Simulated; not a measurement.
Here is an unrelaxed guess for Pr3Br2.

```cif
data_structure
_symmetry_space_group_name_H-M 'P-3m1'
_symmetry_Int_Tables_number 164
_cell_length_a 5.3715
_cell_length_b 5.3715
_cell_length_c 8.4289
_cell_angle_alpha 90.000
_cell_angle_beta 90.000
_cell_angle_gamma 120.000
_cell_volume 210.62
loop_
_atom_site_label
_atom_site_type_symbol
_atom_site_symmetry_multiplicity
_atom_site_Wyckoff_symbol
_atom_site_fract_x
_atom_site_fract_y
_atom_site_fract_z
_atom_site_occupancy
Pr1 Pr 2 d 0.33333 0.66667 0.14544 1
Pr2 Pr 1 b 0.00000 0.00000 0.50000 1
Br1 Br 2 d 0.66667 0.33333 0.25187 1
```

Theory: DFT PBE, scalar-relativistic, plane waves, PAW, and for the lanthanide a 4f-in-core norm-conserving potential. Plane waves to 660 eV, a k mesh through Γ of 6×6×2 on the computed 5-atom cell and Gaussian smearing (0.10 eV); no spin polarisation.

Energies over the elements count from the elements' standard structures at the same level, with no fitted energy shifts. The references include crystalline Br.

Q: How far from equilibrium is it?

A: The pressure is -5.9 GPa (the mean over three directions, positive in compression), the largest force is 0.33 eV/Å, and the energy is −0.32 eV/atom against the elements. The shortest distance is 3.23 Å.

Q: Is it a good guess?

A: A rough one: relaxing gains about 0.63 eV/atom (the start's value is from the coarse mesh, so the gain is rough) in 31 ionic steps and ends at −0.95 eV/atom on the finer mesh. The symmetry stays P-3m1 (No. 164). The volume per atom shrinks by 27.0 %, from 42.1 to 30.7 Å³. The shortest distance goes from 3.23 Å (Pr–Br) to 3.16 Å (Pr–Br). The ratio c/a of the conventional cell changes by a factor of 2.14. Conventional cell: a = 3.755 Å, c = 12.587 Å. Pr on a site of symmetry 3m has 3 Br at 3.34 Å and 9 Pr at 3.62–3.76 Å; around Pr on a site of symmetry -3m lie 6 Br at 3.16 Å and 6 Pr at 3.76 Å; Br is surrounded by 6 Pr at 3.16–3.34 Å and 6 Br at 3.76 Å.

The last run used a 12×12×4 mesh (in the run's order of axes) for its 5-atom cell and Gaussian smearing of 0.10 eV. An odd number of valence electrons (the lanthanide is held trivalent, its 4f shell in the core) allows no gap without spin; another valence of the lanthanide, a larger cell or a magnetic state could open one. The cell is a metal run without spin; a magnetic state may lie lower. The reference form of Br is held partly by dispersion forces, which this level lacks. The relaxation can't lower the symmetry of the start, and the grade says only how near the guess is to its own end. A later test with randomly moved atoms came back to the same energy, though modes that don't fit the test's cell weren't probed.

The lanthanide is trivalent by construction, without f bands, f moments or other valences. The reference runs of the other elements, and any phases without the lanthanide, used 420 eV, which shifts energies against them by under 10 meV/atom. The lanthanide's reference is the lowest of its hcp, dhcp and fcc cells.

Wall-clock times with 5 atoms in the input, where recorded: PBE single point, 10 s; PBE cell relaxation (2 runs), 1.9 to 4.6 min each. They ran on one thread of Arm Neoverse V1. Launch command: `dft run input.yaml --threads 1 --pin off --max-ram 2560MiB --backend cpu --events-out ev --progress --plain --runs-dir out`. The times give a sense of scale, and aren't a controlled comparison. The hosts were shared, so the times are rough. The program was a development build.
